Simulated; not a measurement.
The calculation used DFT PBE, scalar-relativistic, plane waves, PAW. All cells share a 420 eV cutoff and Γ-centred k meshes spaced at most about 0.3 Å⁻¹ (about 0.25 or finer for metals, 2π included). No spin polarisation.

Each guess is relaxed in cell and atoms at zero pressure, on a coarse mesh first where it starts far from rest and then on a converged one. The steps can't lower the symmetry of the start, but it can rise. Energies are static (0 K, no zero-point motion).

Two unrelaxed guesses for Ga5BSb6:

Guess 1.

```yaml
crystal:
  lattice:
    - [4.03143, 0.00000, 0.00000]
    - [-2.01572, 3.49132, 0.00000]
    - [0.00000, 0.00000, 19.96709]
  atoms:
    - { symbol: Ga, position: [0.66667, 0.33333, 0.16689] }
    - { symbol: Ga, position: [0.66667, 0.33333, 0.83356] }
    - { symbol: Ga, position: [0.33333, 0.66667, 0.00023] }
    - { symbol: Ga, position: [0.33333, 0.66667, 0.33356] }
    - { symbol: Ga, position: [0.33333, 0.66667, 0.66689] }
    - { symbol: B, position: [0.66667, 0.33333, 0.50023] }
    - { symbol: Sb, position: [0.66667, 0.33333, 0.29141] }
    - { symbol: Sb, position: [0.66667, 0.33333, 0.62474] }
    - { symbol: Sb, position: [0.66667, 0.33333, 0.95807] }
    - { symbol: Sb, position: [0.33333, 0.66667, 0.12474] }
    - { symbol: Sb, position: [0.33333, 0.66667, 0.45807] }
    - { symbol: Sb, position: [0.33333, 0.66667, 0.79141] }
```

Guess 2.

```yaml
crystal:
  lattice:
    - [4.04616, 0.00000, 0.00000]
    - [0.00000, 4.04616, 0.00000]
    - [0.00000, 0.00000, 17.16639]
  atoms:
    - { symbol: Ga, position: [0.00000, 0.00000, 0.83333] }
    - { symbol: Ga, position: [0.00000, 0.00000, 0.16667] }
    - { symbol: Ga, position: [0.50000, 0.50000, 0.33333] }
    - { symbol: Ga, position: [0.00000, 0.00000, 0.50000] }
    - { symbol: Ga, position: [0.50000, 0.50000, 0.66667] }
    - { symbol: B, position: [0.50000, 0.50000, 0.00000] }
    - { symbol: Sb, position: [0.50000, 0.00000, 0.08333] }
    - { symbol: Sb, position: [0.00000, 0.50000, 0.25000] }
    - { symbol: Sb, position: [0.50000, 0.00000, 0.41667] }
    - { symbol: Sb, position: [0.00000, 0.50000, 0.58333] }
    - { symbol: Sb, position: [0.50000, 0.00000, 0.75000] }
    - { symbol: Sb, position: [0.00000, 0.50000, 0.91667] }
```

Task: Which guess leads to the lower structure, and by how much?

Result: Guess 2 ends lower, by 24 meV/atom. Guess 1: P3m1 at 23.4 Å³/atom → P3m1 at 27.9 Å³/atom; Guess 2: P-4m2 at 23.4 Å³/atom → P-4m2 at 27.8 Å³/atom. Counting Sb atoms around B and Ga (those within 1.25 times the shortest such distance or 1.15 times the sum of covalent radii, 1.27 where that leaves under three; a plus sign parts nearer from farther groups), the end of guess 1 has Ga 4, B 1+3 and the end of guess 2 has Ga 4, B 4. End of guess 1. Conventional cell: a = 4.270 Å, c = 21.230 Å. Ga on its first site has 4 Sb at 2.65–2.68 Å; B is surrounded by 1 Sb at 2.32 Å and 3 Sb at 2.56 Å; Sb on its first site has 4 Ga at 2.65–2.68 Å; 9 more sites not described. End of guess 2. Conventional cell: a = 4.265 Å, c = 18.349 Å. Ga on a site of symmetry 2mm has 4 Sb at 2.66 Å; B has 4 Sb at 2.46 Å; Sb on its first site is surrounded by 2 B at 2.46 Å and 2 Ga at 2.66 Å; 4 more sites not described.

Ends held by symmetry can be saddle points. The k mesh leaves some 4 meV/atom of noise in the energy of each metallic cell. These runs have no spin–orbit coupling, which can matter for Sb.
